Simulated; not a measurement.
# Is this CuPt structure stable?

The structure comes from a generated guess, relaxed at this level; another structure or a mixture of phases may lie lower.

All numbers below come from an electronic-structure code, DFT PBE, scalar-relativistic, plane waves, PAW. Plane waves to 420 eV, a 16×16×8 mesh through Γ for the 4-atom cell and 0.10 eV Gaussian smearing; no spin polarisation.

```
Cu Pt
1.0
     2.77261    0.00000    0.00000
     0.00000    2.77261    0.00000
     0.00000    0.00000    7.19640
Cu Pt
2 2
Cartesian
  0.0000 1.3863 2.8045
  1.3863 0.0000 4.3919
  0.0000 1.3863 6.1714
  1.3863 0.0000 1.0250
```

The zero of energy is the elements' standard structures at the same level; no fitted shifts are applied.

Q: These tests were run: energy against the elements; phonons at Γ. What do they show?

A:

```
                       test                       result
energy against the elements                −0.08 eV/atom
               phonons at Γ  lowest optical mode 85 cm⁻¹
```

It fails none of these tests. Other phases of the system weren't compared here, so this isn't yet thermodynamic stability. Phonons away from Γ weren't computed.

These runs have no spin–orbit coupling, which can matter for Pt. The run for the phonons used a 16×16×8 k mesh and Fermi–Dirac smearing of 0.15 eV.

Wall times, where recorded: PBE single point (4 atoms), 3.8 s; PBE cell relaxation (4 atoms), 62 s; PBE phonon run, 21 min. They ran on one thread of Arm Neoverse V1. Launch command: `dft run input.yaml --threads 1 --pin off --max-ram 3072MiB --backend cpu --events-out ev --progress --plain --runs-dir out`. This isn't a like-for-like benchmark. The hosts were shared, so the times are rough. The program was a development build.
